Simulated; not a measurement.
Two states of NiF2

```
Ni F
1.0
     4.78707    0.00000    0.00000
     0.00000    4.78707    0.00000
     0.00000    0.00000    3.14679
Ni F
2 4
Direct
  0.00000 0.00000 0.00000
  0.50000 0.50000 0.50000
  0.30400 0.30400 0.00000
  0.69600 0.69600 0.00000
  0.80400 0.19600 0.50000
  0.19600 0.80400 0.50000
```

Single point with PBE, with U_eff = 1.92 eV on Ni d (all-electron-ortho-atomic projectors). Cutoff 420 eV, PAW datasets, 5×5×7 Γ-centred k mesh, fermi-dirac filling (width 0.1 eV).

State A: Ni1 up, Ni2 down (collinear spin). State B: Ni1 up, Ni2 up (collinear spin).

Compare the two self-consistent states.

State A is lower by 11.9 meV an atom at zero smearing.

```
state  free energy (meV/atom)  largest moment in a small sphere (μB)  net moment (μB/cell)  gap on mesh (eV)  pressure (GPa)  largest force (eV/Å)
    A                     0.0                                   1.69                  0.00              2.75            -3.6                  0.04
    B                    11.9                                   1.72                  4.00              2.26            -3.2                  0.07
```

Origin: a known structure type with other elements, at an estimated volume, so it need not be a known compound. Caveats: gaps of Fe, Co and Ni magnets come out low on these datasets; an odd or shifted mesh can miss the band edges, so this level's true gap may be smaller.

Run times: of two timed runs behind this (inputs of 6 atoms), the shorter took 40 s of wall time and the longer 49 s, on one thread of Intel Xeon 6975P-C (Granite Rapids). Launch command: `dft run input.yaml --threads 1 --pin off --max-ram 2560MiB --backend cpu --events-out ev --progress --plain --runs-dir out`. The hosts were shared, so the times are rough. The program was a development build.
